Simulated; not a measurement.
The calculation used an electronic-structure code, DFT PBE, scalar-relativistic, plane waves, PAW. Cutoff 420 eV, Γ-centred meshes of about 0.25 Å⁻¹ or finer for metals and 0.3 Å⁻¹ for insulators (2π included), Gaussian smearing. No spin polarisation.

This relaxed GaSb3 cell comes from a structure search over trial cells.

```
CELL_PARAMETERS angstrom
-3.01957 3.01957 3.01957
3.01957 -3.01957 3.01957
3.01957 3.01957 -3.01957
ATOMIC_POSITIONS crystal
Ga 0.00000 0.00000 0.00000
Sb 0.00000 0.50000 0.50000
Sb 0.50000 0.00000 0.50000
Sb 0.50000 0.50000 0.00000
```

Wave vectors count in units of this cell's reciprocal vectors.

Q: Is it a true minimum?

A: It is unstable on this q mesh. The phonons on a 2×2×2 q mesh of the computed 4-atom cell go imaginary, to 68i cm⁻¹ at q = (-0.50, -0.50, -0.50). (Phonon run: 8×8×8 k mesh, Gaussian smearing of 0.10 eV.) A kick in a repeat of the cell lowered it by 4 meV/atom on a coarse mesh, into I-4m2, which no converged run confirmed. Around Ga lie 6 Sb at 3.02 Å; Sb has 2 Ga at 3.02 Å and 4 Sb at 3.02 Å.

Spin–orbit coupling, which can matter for Sb, is left out. Phonons of metals hang on the k mesh and the smearing.

Wall times, where recorded: PBE cell relaxation (4 atoms), 26 s on one thread; PBE phonon run, 3.7 min on 3 threads. They ran on Arm Neoverse V2. The times give a sense of scale, and aren't a controlled comparison. The hosts were shared, so the times are rough. The program was a development build.
